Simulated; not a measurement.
## ThAs2 (UAs2-type structure)

Computed with an electronic-structure code (plane waves, PAW, 420 eV cutoff): PBE, scalar-relativistic, no spin polarisation, 8×8×4 k-mesh, Gaussian smearing of 0.05 eV. The datasets are the program's generated set soft_2.

```cif
data_structure
_symmetry_space_group_name_H-M 'P4/nmm:1'
_symmetry_Int_Tables_number 129
_cell_length_a 4.1277
_cell_length_b 4.1277
_cell_length_c 8.5272
_cell_angle_alpha 90.000
_cell_angle_beta 90.000
_cell_angle_gamma 90.000
_cell_volume 145.29
loop_
_atom_site_label
_atom_site_type_symbol
_atom_site_symmetry_multiplicity
_atom_site_Wyckoff_symbol
_atom_site_fract_x
_atom_site_fract_y
_atom_site_fract_z
_atom_site_occupancy
Th1 Th 2 c 0.50000 0.00000 0.28088 1
As1 As 2 c 0.50000 0.00000 0.63941 1
As2 As 2 a 0.00000 0.00000 0.00000 1
```

The start was a prototype's sites filled with these elements; the Crystallography Open Database holds the compound in this structure.

Q: Which orbitals carry the states at the Fermi level, and how many states are there?

A: Within 0.1 eV of it: As 4p 66 %, Th 5f 18 %, Th 6d 11 % (shares among the projected shells). The density of states at the Fermi level is about 2 states/eV per cell, averaged over 0.3 eV.

Density of states (tetrahedra, averaged over 0.4 eV; states/eV per cell of 6 atoms; energy in eV from the Fermi level; projections on Löwdin-orthogonalised atomic orbitals, summed over sites):

| E | total | Th 5f | As 4p | Th 6d | As 4s | Th 7s |
| --- | --- | --- | --- | --- | --- | --- |
| -7.65 | 0.0 | 0.0 | 0.0 | 0.0 | 0.0 | 0.0 |
| -7.25 | 0.0 | 0.0 | 0.0 | 0.0 | 0.0 | 0.0 |
| -6.85 | 0.0 | 0.0 | 0.0 | 0.0 | 0.0 | 0.0 |
| -6.45 | 0.0 | 0.0 | 0.0 | 0.0 | 0.0 | 0.0 |
| -6.05 | 0.0 | 0.0 | 0.0 | 0.0 | 0.0 | 0.0 |
| -5.65 | 0.0 | 0.0 | 0.0 | 0.0 | 0.0 | 0.0 |
| -5.25 | 0.0 | 0.0 | 0.0 | 0.0 | 0.0 | 0.0 |
| -4.85 | 0.7 | 0.0 | 0.6 | 0.1 | 0.0 | 0.0 |
| -4.45 | 1.1 | 0.0 | 0.9 | 0.1 | 0.0 | 0.0 |
| -4.05 | 2.5 | 0.0 | 1.7 | 0.5 | 0.1 | 0.2 |
| -3.65 | 3.2 | 0.1 | 2.1 | 0.6 | 0.1 | 0.3 |
| -3.25 | 2.8 | 0.1 | 1.9 | 0.4 | 0.1 | 0.2 |
| -2.85 | 4.4 | 0.1 | 2.8 | 1.0 | 0.1 | 0.2 |
| -2.45 | 4.0 | 0.1 | 2.5 | 1.1 | 0.1 | 0.1 |
| -2.05 | 7.0 | 0.2 | 4.4 | 2.1 | 0.1 | 0.1 |
| -1.65 | 7.0 | 0.3 | 4.3 | 2.0 | 0.1 | 0.1 |
| -1.25 | 5.9 | 0.4 | 3.7 | 1.4 | 0.1 | 0.0 |
| -0.85 | 4.2 | 0.5 | 2.7 | 0.7 | 0.1 | 0.0 |
| -0.45 | 5.6 | 0.8 | 3.7 | 0.7 | 0.1 | 0.1 |
| -0.05 | 2.1 | 0.4 | 1.4 | 0.2 | 0.1 | 0.0 |
| 0.35 | 1.9 | 0.4 | 1.1 | 0.3 | 0.1 | 0.0 |
| 0.75 | 1.7 | 0.4 | 0.8 | 0.3 | 0.1 | 0.0 |
| 1.15 | 1.9 | 0.7 | 0.6 | 0.5 | 0.1 | 0.0 |
| 1.55 | 3.0 | 1.4 | 0.6 | 0.8 | 0.1 | 0.0 |
| 1.95 | 7.9 | 5.2 | 0.6 | 1.5 | 0.1 | 0.1 |
| 2.35 | 13.6 | 10.2 | 0.5 | 2.2 | 0.1 | 0.1 |
| 2.75 | 19.0 | 16.6 | 0.6 | 1.3 | 0.2 | 0.1 |
| 3.15 | 23.6 | 19.3 | 0.8 | 2.8 | 0.2 | 0.1 |
| 3.55 | 5.6 | 2.7 | 0.9 | 1.5 | 0.2 | 0.1 |
| 3.95 | 8.3 | 3.6 | 1.8 | 2.4 | 0.3 | 0.1 |
| 4.35 | 9.1 | 2.4 | 1.9 | 3.7 | 0.5 | 0.2 |
| 4.75 | 6.4 | 1.0 | 1.4 | 3.1 | 0.4 | 0.1 |

These numbers lack spin–orbit coupling.

The PBE single point behind this (6 atoms in its input) needed 26 s of wall time on 4 threads of Intel Xeon Platinum 8488C (Sapphire Rapids), with a peak memory of 1.1 GiB. Command: `dft run input.yaml --threads 4 --pin off --max-ram 8192MiB --backend cpu --events-out ev --progress --plain --runs-dir out`. The host was shared, and the program was a development build.
